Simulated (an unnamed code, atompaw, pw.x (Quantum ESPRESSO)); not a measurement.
## From atom to crystal: PAW (atompaw) potential for Be (Z = 4)

Be (Z = 4), PAW, made with atompaw 4.2.0.5 (LDA (PW92), scalar-relativistic). Core [He], reference 2s2 2p0. Waves: 2s (bound): rc 3.00 bohr; 2s channel at 0.05 Ry: rc 3.00 bohr; 2p (bound, empty): rc 3.00 bohr; 2p channel at 0.65 Ry: rc 3.00 bohr; 3d channel at 0.4 Ry: rc 3.00 bohr; 3d channel at 2.65 Ry: rc 3.00 bohr. Local part: troulliermartins scheme with l = 3 at 0 Ry, radius 2.80 bohr. Core correction: smooth core density matched at 2.80 bohr. Augmentation charge: sinc compensation charge, radius 2.80 bohr; PAW radius 3.00 bohr; waves and projectors: custom rrkj gramschmidtortho.

Atomic tests: cutoffs needed: 6 Ry and 6 Ry (the cutoffs (Ry, on a coarse ladder) from which the occupation-weighted sum of valence levels, in a spherical-Bessel basis at the reference potential, stays within 10 and 1 mRy of its value at 400 Ry); ghost test: no extra level below or beside the all-electron valence levels (s, p, d, f tested) (spherical-Bessel basis up to 400 Ry, 20 bohr box); lowest eigenvalue of the overlap operator: 0.24 (d channel).

Crystal test: bcc Be in pw.x 7.5, no spin, 18³ k-points, Fermi–Dirac smearing 0.01 Ry, cutoffs 40/400 Ry. The reference is all-electron LAPW (unnamed code) with the same functional, mesh and smearing; V0 and B0 come from Birch–Murnaghan fits to the pressures at five volumes. Errors are pseudo minus all-electron; Δ is the rms difference of the E(V) curves that follow from these fits, minima aligned, over ±6 % about the mean V0. Mesh and smearing are coarse, so the numbers serve the comparison and aren't converged zero-temperature values; the lattice is a test structure that the element need not adopt.

```csv
V (Å³/atom),P all-electron (GPa),P pseudo (GPa)
7.090,7.22,6.09
7.276,3.34,2.24
7.463,-0.13,-1.20
7.650,-3.25,-4.28
7.836,-6.04,-7.03
```

All-electron: a0 = 2.461 Å (V0 = 7.46 Å³/atom), B0 = 132.0 GPa.

Pseudopotential: mean pressure error (GPa): -1.07; a0 (Å): 2.455; a0 error (%): -0.27; B0 error (%): +1.7; Δ (meV/atom): 1.7. The largest radius (3.00 bohr) exceeds half the bond length (2.01 bohr), so the spheres overlap, which is one possible source of error among others.

Question: At the middle volume, how do free energy and pressure move when the wave cutoff is lowered (ecutrho held at 400 Ry)?

Answer:

```csv
cutoff (Ry),shift of F (meV/atom),shift of P (GPa)
18,+1.3,+0.02
24,+0.4,+0.01
32,+0.1,-0.00
```

The run at the middle volume (195 k-points, 6 iterations) took about 4.4 s on one core of a shared host (Intel(R) Xeon(R) 6975P-C, 96 threads, 744 GiB, load 71).
